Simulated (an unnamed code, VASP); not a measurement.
# Cross-check of Al96CN95 (C_N) between VASP and the unnamed code, part 2 of 2

Aim: how closely do two programs agree when they are given the same cell, functional and k mesh? The cell is taken from a series of runs on this material, whose earlier steps may have relaxed, scaled, displaced or heated it; both programs get it as it stands.

VASP 6.6.1 and the unnamed code.

So far: The structure; the unnamed code: single point, LDA.

**3. VASP: single point, LDA**

Level of this step: LDA; plane waves and PAW (Al, N, C) (VASP).

The same cell, functional (in two slightly different forms), mesh and smearing now go to VASP, with its own data sets.

Lines of VASP's logs that name or quote its potential files are left out.

INCAR

```
SYSTEM = Al96CN95
PREC = Accurate
ENCUT = 520
EDIFF = 1E-06
NELM = 120
ISMEAR = -1
SIGMA = 0.01
LREAL = Auto
ALGO = Normal
GGA = PW92
NELECT = 768
NBANDS = 518
LORBIT = 11
LWAVE = .FALSE.
LCHARG = .FALSE.
ISIF = 2
LASPH = .TRUE.
GGA_COMPAT = .FALSE.
EFERMI = MIDGAP
```

POSCAR

```
Al96CN95
1.0
   12.3550845635      0.0000000000      0.0000000000
   -6.1775422818     10.6998170979      0.0000000000
    0.0000000000      0.0000000000     14.8298143552
Al N C
96 95 1
Direct
    0.1659078999      0.0829167165      0.1650556638
    0.0829591563      0.1660658039      0.3328170290
    0.1639050588      0.0828694051      0.4991973703
    0.0824760989      0.1667443198      0.6661108778
[... 4 atom lines left out ...]
    0.1667963249      0.3328817873      0.4990829813
[... 10 atom lines left out ...]
    0.0828286038      0.9168746839      0.3328511410
    0.1669533559      0.8346635952      0.4989262431
    0.0825441031      0.9163477131      0.6659950415
[... 2 atom lines left out ...]
    0.4162748583      0.0829143335      0.1650483294
    0.3320073544      0.1647052455      0.3329489228
    0.4182278111      0.0828874209      0.4991547120
    0.3331142964      0.1670057577      0.6616971696
[... 2 atom lines left out ...]
    0.4160185953      0.3327744530      0.1654476809
    0.3331512850      0.4159025080      0.3333237240
    0.4173920799      0.3355003051      0.5009506572
    0.3330347700      0.4175045183      0.6665016946
[... 9 atom lines left out ...]
    0.3333016828      0.9168671072      0.3328371614
    0.4165517824      0.8327805006      0.4994391303
    0.3330454326      0.9163580063      0.6659811113
[... 3 atom lines left out ...]
    0.5823839424      0.1660733632      0.3328034531
    0.6670591074      0.0831173587      0.4994380982
    0.5835098544      0.1667544392      0.6660984639
[... 3 atom lines left out ...]
    0.5820210964      0.4159118736      0.3333243365
    0.6653540720      0.3328966587      0.4990799779
    0.5837208591      0.4175067103      0.6665026212
[... 4 atom lines left out ...]
    0.6669319902      0.5841776266      0.4996094916
[... 34 atom lines left out ...]
    0.1646265274      0.0822096498      0.2913410380
    0.0797359325      0.1663589102      0.4599169823
    0.1636804579      0.0821648619      0.6280731835
[... 3 atom lines left out ...]
    0.1663161095      0.3330482921      0.2933673555
[... 1 atom line left out ...]
    0.1663623307      0.3334495143      0.6268686902
[... 9 atom lines left out ...]
    0.1662919608      0.8333283376      0.2932746879
    0.0801994327      0.9145833926      0.4599999033
    0.1663448802      0.8334480500      0.6267005051
[... 3 atom lines left out ...]
    0.4168647958      0.0822015851      0.2913286726
    0.4177162630      0.0821859507      0.6280343194
[... 3 atom lines left out ...]
    0.4162467508      0.3332222773      0.2922145710
    0.3335181756      0.4194280747      0.4604057603
    0.4180240469      0.3367957798      0.6293105704
[... 10 atom lines left out ...]
    0.3336305256      0.9145951643      0.4599891595
[... 5 atom lines left out ...]
    0.5858831114      0.1663738196      0.4599064336
[... 4 atom lines left out ...]
    0.6660009074      0.3330567395      0.2933632300
    0.5851809902      0.4194419403      0.4604061325
    0.6663430914      0.3334581794      0.6268648963
[... 38 atom lines left out ...]
    0.3332482466      0.1673098937      0.4627570249
```

KPOINTS

```
Automatic mesh
0
Gamma
1 1 1
0 0 0
```

The projector-augmented-wave data sets are Al, N and C (LDA family, release 64).

Launch:

```
$ export OMP_NUM_THREADS=3
$ mpirun -np 1 vasp_gam
```

Numbers of over 12 decimals in the logs are rounded to 6 here.

Log:

```text
[banner, memory and clock lines left out]
running    1 mpi-ranks, on    1 nodes
[...]
Offloading initialized ...    1 GPUs detected
[...]
|                                                                             |
|               ----> ADVICE to this user running VASP <----                  |
|                                                                             |
|     You enforced a specific xc type in the INCAR file but a different       |
|     [... a line on the potential file left out ...]
|     I HOPE YOU KNOW WHAT YOU ARE DOING!                                     |
|                                                                             |

 LDA part: xc-table for (Slater(with rela. corr.)+PW92), standard interpolation
 POSCAR, INCAR and KPOINTS ok, starting setup
[...]
entering main loop
       N       E                     dE             d eps       ncg     rms          rms(c)
DAV:   1     0.532494574202E+04    0.53249E+04   -0.41026E+05  1044   0.143E+03
DAV:   2    -0.123912048700E+04   -0.65641E+04   -0.62108E+04  1330   0.310E+02
DAV:   3    -0.180523877380E+04   -0.56612E+03   -0.56106E+03  1240   0.931E+01
DAV:   4    -0.181602826211E+04   -0.10789E+02   -0.10746E+02  1224   0.141E+01
DAV:   5    -0.181620992016E+04   -0.18166E+00   -0.18139E+00  1224   0.179E+00BRMIX: very serious problems
 the old and the new charge density differ
 old charge density:   767.00000 new  768.00000
    0.863E+01
DAV:   6    -0.157067235540E+04    0.24554E+03   -0.10283E+03  1184   0.359E+01    0.309E+01
DAV:   7    -0.156750519320E+04    0.31672E+01   -0.28596E+01  1208   0.617E+00    0.196E+01
DAV:   8    -0.156480020897E+04    0.27050E+01   -0.24593E+00  1208   0.263E+00    0.340E+00
DAV:   9    -0.156459160827E+04    0.20860E+00   -0.36667E-01  1248   0.734E-01    0.132E+00
[...]
DAV:  14    -0.156459023701E+04    0.77627E-05   -0.30883E-05  1224   0.711E-03    0.241E-02
DAV:  15    -0.156459023414E+04    0.28639E-05   -0.76473E-06  1136   0.624E-03    0.550E-03
DAV:  16    -0.156459023423E+04   -0.83484E-07   -0.45642E-06  1168   0.332E-03
   1 F= -.15645902E+04 E0= -.15645902E+04  d E =0.000000E+00
```

OUTCAR, selected parts (step 3):

```text
  FREE ENERGIE OF THE ION-ELECTRON SYSTEM (eV)
  ---------------------------------------------------
  free  energy   TOTEN  =     -1564.5902342264 eV

  energy  without entropy=    -1564.5902342264  energy(sigma->0) =    -1564.59023423
```

The run ends at a pressure of 1.63 GPa, with forces up to 0.77 eV/Å.

**4. Differences**

Known differences besides the potentials themselves: the two LDA forms differ slightly; the cutoff is 420 eV in the unnamed code and 520 eV in VASP (PREC = Accurate, projectors in real space); VASP's log shows a relativistic correction to its local exchange, the unnamed code's none. Total energies have different zeros and are not compared.

Compared:

| quantity | unnamed code | VASP | difference |
| --- | --- | --- | --- |
| gap on the k mesh (eV) | 3.293 | 3.302 | -0.009 |

Forces on 10 of the 192 atoms, those with the largest forces and the largest differences (eV/Å; atoms numbered as in POSCAR):

| atom | unnamed code x, y, z | VASP x, y, z |
| --- | --- | --- |
| Al3 | 0.623, 0.223, 0.022 | 0.619, 0.219, 0.025 |
| Al26 | -0.005, 0.269, 0.721 | -0.005, 0.270, 0.718 |
| Al27 | -0.630, 0.224, 0.027 | -0.626, 0.220, 0.029 |
| Al33 | -0.003, -0.513, -0.271 | -0.003, -0.505, -0.267 |
| N100 | -0.236, -0.099, 0.247 | -0.234, -0.098, 0.240 |
| N123 | 0.239, -0.101, 0.251 | 0.237, -0.100, 0.244 |
| N127 | 0.001, 0.187, -0.378 | 0.000, 0.180, -0.374 |
| N128 | -0.108, 0.183, 0.037 | -0.102, 0.177, 0.040 |
| N140 | 0.128, -0.180, -0.016 | 0.125, -0.172, -0.014 |
| N152 | 0.108, 0.181, 0.036 | 0.102, 0.175, 0.038 |

The forces differ by 1.8 meV/Å r.m.s., which is 2.4 % of the r.m.s. force of 0.078 eV/Å (both taken over all components). A gap on the mesh is an upper bound, since the band edges may lie between its points. The cell carries a charge of -1 e against a uniform background, so its pressure also hangs on how the neutralising background is counted, and in a defect's cell a gap may be the spacing between its levels.

**5. Results**

| Property | Result |
| --- | --- |
| r.m.s. force difference (single point, LDA) | 1.8 meV/Å |

The r.m.s. force difference is 1.8 meV/Å (single point, LDA), within the 12 meV/Å picked in this series as the mark of a large difference. Such differences can come from data sets, numerical settings and the points named under the comparisons, not from the functional's error against experiment.

[Lines on the potential files, build, host, timing and source positions are cut from VASP's logs without a mark.]

[Logs are printed without paths, hosts, clocks, repeated set-up lines and the standing remarks that a program may print on its own settings, such as how far it seeks lower states.]

[Hosts, paths, dates, database ids (printed as entryN), source tags and the programs' standing remarks are cut or masked in the printed files.]

[VASP runs that did not converge can be left out without a line of their own.]
